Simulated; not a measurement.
**Energy ranking of Nb₃B₅ structures**

Theory: DFT PBE, scalar-relativistic, plane waves, PAW. All cells share a 420 eV cutoff and Γ-centred k meshes spaced at most about 0.3 Å⁻¹ (about 0.25 or finer for metals, 2π included). No spin polarisation.

The zero of energy is the elements' standard structures at the same level; no fitted shifts are applied.

All energies are static (0 K, no zero-point motion). Larger cells and other orderings weren't all tried, so the list isn't exhaustive.

Invented guesses were relaxed alike, and ends that match in structure were merged. ΔE counts from the first row. Coordination counts B atoms around Nb (those within 1.25 times the shortest such distance or 1.15 times the sum of covalent radii; a slash parts the counts of unlike sites). The ends were matched against large subsets of the Crystallography Open Database and the Materials Project, so a missing match doesn't prove that a structure is unreported.

| # | reached from | type and space group | atoms | Å³/atom | coordination | ΔE (meV/atom) | gap on mesh (eV) | in databases |
| --- | --- | --- | --- | --- | --- | --- | --- | --- |
| 1 | a cell proposed by chemical analogy | P-62m (No. 189) | 8 | 10.2 | Nb 10 | 0 | 0.00 | no match |
| 2 | a cell proposed by chemical analogy | P-6m2 (No. 187) | 8 | 10.2 | Nb 9/12 | 60 | 0.00 | no match |
| 3 | random cell | P4mm (No. 99) | 8 | 10.4 | Nb 4/10 | 457 | 0.00 | no match |

The lowest: Space group P-62m (No. 189), hexagonal, a = 5.408 Å, c = 3.215 Å. Around Nb lie 10 B at 2.40–2.43 Å; B on a site of symmetry m2m has 2 B at 1.77 Å and 6 Nb at 2.40–2.42 Å; B on a site of symmetry -6 has 3 B at 1.77 Å and 6 Nb at 2.43 Å. Its energy over the elements is −0.71 eV/atom. Whether it is stable depends on the other phases of the system, which aren't compared here. An observed structure of this formula, if there is one, may be missing.

```cif
data_structure
_symmetry_space_group_name_H-M 'P-62m'
_symmetry_Int_Tables_number 189
_cell_length_a 5.4080
_cell_length_b 5.4080
_cell_length_c 3.2152
_cell_angle_alpha 90.000
_cell_angle_beta 90.000
_cell_angle_gamma 120.000
_cell_volume 81.44
loop_
_atom_site_label
_atom_site_type_symbol
_atom_site_symmetry_multiplicity
_atom_site_Wyckoff_symbol
_atom_site_fract_x
_atom_site_fract_y
_atom_site_fract_z
_atom_site_occupancy
Nb1 Nb 3 g 0.67538 0.67538 0.50000 1
B1 B 3 f 0.00000 0.65515 0.00000 1
B2 B 2 c 0.33333 0.66667 0.00000 1
```

The second: Space group P-6m2 (No. 187), hexagonal, a = 3.121 Å, c = 9.643 Å. Nb on a site of symmetry 3m is surrounded by 9 B at 2.36–2.45 Å; Nb on a site of symmetry -6m2 has 12 B at 2.44–2.48 Å; around B on a site of symmetry -6m2 lie 6 Nb at 2.36 Å; B on a site of symmetry 3m is surrounded by 3 B at 1.80 Å and 6 Nb at 2.44–2.45 Å; 1 more site not described. Counting B atoms around Nb, the first has Nb 10 and the second has Nb 9/12. The first and the second both hold B–B nets. Cells relaxed within their symmetry can be saddle points.

```cif
data_structure
_symmetry_space_group_name_H-M 'P-6m2'
_symmetry_Int_Tables_number 187
_cell_length_a 3.1213
_cell_length_b 3.1213
_cell_length_c 9.6429
_cell_angle_alpha 90.000
_cell_angle_beta 90.000
_cell_angle_gamma 120.000
_cell_volume 81.36
loop_
_atom_site_label
_atom_site_type_symbol
_atom_site_symmetry_multiplicity
_atom_site_Wyckoff_symbol
_atom_site_fract_x
_atom_site_fract_y
_atom_site_fract_z
_atom_site_occupancy
Nb1 Nb 2 g 0.00000 0.00000 0.15776 1
Nb2 Nb 1 b 0.00000 0.00000 0.50000 1
B1 B 1 c 0.33333 0.66667 0.00000 1
B2 B 2 h 0.33333 0.66667 0.32946 1
B3 B 2 i 0.66667 0.33333 0.32387 1
```

Some structure types and database cells were kept out of the candidates from the start, so a known form may be missing.
